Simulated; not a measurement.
ZrPb₂ (AlB2-type structure)

Method: PBEsol, scalar-relativistic; no spin polarisation; PAW, 420 eV, Γ-centred 8×8×8 mesh, 0.05 eV Gaussian smearing. The datasets are the program's generated set soft_2.

```
Zr Pb
1.0
     5.34215    0.00000    0.00000
    -2.67108    4.62644    0.00000
     0.00000    0.00000    3.10259
Zr Pb
1 2
Direct
  0.00000 0.00000 0.00000
  0.33333 0.66667 0.50000
  0.66667 0.33333 0.50000
```

The structure was built from a prototype; whether the compound forms in it isn't claimed.

The cell is relaxed to zero pressure at this level.

The cell has space group P6/mmm (read at 0.01 Å). In it the stress is 0.01, 0.01, -0.03, 0.00, 0.00, 0.00 GPa and the largest force component 0.000 eV/Å. Each change below starts from this cell, without further relaxation. Stress is in GPa, positive in compression, in the order xx, yy, zz, yz, xz, xy; energies are counted from the cell above and are free energies with the smearing's entropy, which match forces and stress in a metal.

**Question.** What happens when atom 2 (Pb) is moved by 0.20 Å along z?

**Answer.** The energy changes by 0.4 meV per cell, and the force on it along the shift is -0.0069 eV/Å (−F/u = 0.03 eV/Å²). Stress: -0.01, -0.01, 0.13, 0.00, 0.00, 0.00.
```
atom  Fx (eV/Å)     Fy      Fz
 Zr1      0.000  0.000   0.107
 Pb2      0.000  0.000  -0.007
 Pb3      0.000  0.000  -0.100
```

**Question.** A single strain component, atoms carried along, gave the stress 0.01, 0.02, -0.03, 0.00, -0.04, 0.00. Which component, and about how large?

**Answer.** An engineering strain of -1 % in xz; the energy changes by -0.1 meV per cell.

Scalar-relativistic only: spin–orbit splittings of the heavy atoms' levels are missing.

Time and hardware: 3 timed runs behind this (PBEsol single point; inputs of 3 atoms) needed 5.1 to 8.7 s of wall time each, on 4 threads (processor not recorded). The program was a development build.
